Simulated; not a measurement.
## Pressure against volume in SnC4

It was reached by relaxing an invented guess, and it needn't be the stable form of this composition.

The calculation used DFT PBE, scalar-relativistic, plane waves, PAW. Settings of the last relaxation (15-atom cell): 420 eV, 12×12×2 k points, Gaussian smearing of 0.10 eV, no spin polarisation.

```yaml
crystal:
  lattice:
    - [4.28350, 0.00000, 0.00000]
    - [-2.14175, 3.70962, 0.00000]
    - [0.00000, 0.00000, 15.89314]
  atoms:
    - { symbol: Sn, position: [0.00000, 0.00000, 0.50000] }
    - { symbol: Sn, position: [0.66667, 0.33333, 0.60010] }
    - { symbol: Sn, position: [0.33333, 0.66667, 0.39990] }
    - { symbol: C, position: [0.00000, 0.33334, 0.14114] }
    - { symbol: C, position: [0.33334, 0.33334, 0.14114] }
    - { symbol: C, position: [0.33334, 0.00000, 0.14114] }
    - { symbol: C, position: [0.66666, 0.00000, 0.14114] }
    - { symbol: C, position: [0.66666, 0.66666, 0.14114] }
    - { symbol: C, position: [0.00000, 0.66666, 0.14114] }
    - { symbol: C, position: [0.33334, 0.33334, 0.85886] }
    - { symbol: C, position: [0.33334, 0.00000, 0.85886] }
    - { symbol: C, position: [0.00000, 0.33334, 0.85886] }
    - { symbol: C, position: [0.66666, 0.00000, 0.85886] }
    - { symbol: C, position: [0.66666, 0.66666, 0.85886] }
    - { symbol: C, position: [0.00000, 0.66666, 0.85886] }
```

The cell was set to several volumes, with shape and atoms relaxed at each where symmetry leaves them free. Pressure is positive in compression, and energies count from the lowest row. No row has a gap on its mesh.

```
row  V (Å³/atom)  P (GPa)  ΔE (meV/atom)
  1       14.816     1.06            4.9
  2       15.321        ?              ?
  3       15.826     0.35            1.0
  4       16.331     0.17            0.2
  5       16.836     0.00            0.0
  6       17.341    -0.13            0.0
  7       17.846    -0.14            0.2
```

Problem. Find B = −V·ΔP/ΔV from rows 4 and 6 and from rows 1 and 3, and from the two its slope B′ and its value B0 at zero pressure.

Solution. Rows 4 and 6 give −(16.331 + 17.341)/2 × (-0.13 − (0.17))/(17.341 − 16.331) = 5.0 GPa at a mean pressure of 0.02 GPa. Rows 1 and 3 give −(14.816 + 15.826)/2 × (0.35 − (1.06))/(15.826 − 14.816) = 10.8 GPa at a mean pressure of 0.71 GPa. So B′ = (10.8 − 5.0)/(0.71 − (0.02)) = 8.41 and B0 = 5.0 − 8.41 × (0.02) = 4.8 GPa. A third-order Birch–Murnaghan fit to all the energies gives B0 = 2.5 GPa and B′ = 20.0.

Problem. Estimate the pressure and energy of row 2.

Solution. From row 5, V0 = 16.836 × (1 + (0.00)/4.8) = 16.836 Å³/atom. Murnaghan's form P = (B0/B′)·[(V0/V)^B′ − 1] gives (4.8/8.41) × [(16.836/15.321)^8.41 − 1] = 0.69 GPa; the computed pressure is 0.61 GPa, so the estimate is off by +0.08 GPa. The work of compression from row 3, with the mean of the two pressures, gives ΔE = 1.0 + (0.69 + 0.35)/2 × (15.826 − 15.321)/160.2 × 1000 = 2.6 meV/atom (1 eV/Å³ = 160.2 GPa); the computed value is 2.4 meV/atom.

Weakly bound directions are ill-defined at this level, which has no dispersion term. All volumes keep the k mesh of the relaxed cell. A later test with randomly moved atoms came back to the same energy, though modes that don't fit the test's cell weren't probed.

Wall-clock times with 15 atoms in the input, where recorded: PBE cell relaxation (2 runs), 2.4 to 2.7 min each; PBE fixed-volume relaxation (6 runs), 5 to 11 min each. They ran on one thread of Intel Xeon at 2.5 GHz (Skylake/Cascade Lake). Launch command: `dft run input.yaml --threads 1 --pin off --max-ram 2560MiB --backend cpu --events-out ev --progress --plain --runs-dir out`. Each time covers all that its run computed. The hosts were shared, so the times are rough. The program was a development build.
